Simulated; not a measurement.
**Structure optimisation: magnesium, omega (AlB2-type)**

Level of theory: DFT, BLYP, plane waves (420 eV) with PAW, scalar-relativistic. The PAW files were generated under PBE, with cores re-solved for the functional.

k-point mesh 7×7×10, Fermi-Dirac smearing 0.1 eV, no spin polarisation. Cell and atoms relax.

Starting structure:

```cif
data_structure
_symmetry_space_group_name_H-M 'P 1'
_symmetry_Int_Tables_number 1
_cell_length_a 5.0828
_cell_length_b 5.0828
_cell_length_c 3.1158
_cell_angle_alpha 90.000
_cell_angle_beta 90.000
_cell_angle_gamma 120.000
_cell_volume 69.71
loop_
_atom_site_label
_atom_site_type_symbol
_atom_site_fract_x
_atom_site_fract_y
_atom_site_fract_z
_atom_site_occupancy
Mg1 Mg 0.00000 0.00000 0.00000 1
Mg2 Mg 0.33333 0.66667 0.50000 1
Mg3 Mg 0.66667 0.33333 0.50000 1
```

Problem. What cell does the relaxation end in?

Solution. P6/mmm with a = 5.143 Å, c = 3.136 Å (c/a = 0.610); 23.95 Å³ per atom against 23.24 at the start (3.1 %).

Problem. How much energy does the relaxation gain?

Solution. 2.2 meV per atom.

The BLYP relaxation behind this (3 atoms in its input) took 4 s on 2 threads of Intel Xeon Platinum 8488C (Sapphire Rapids). The host was shared, so the time is rough. The program was a development build.
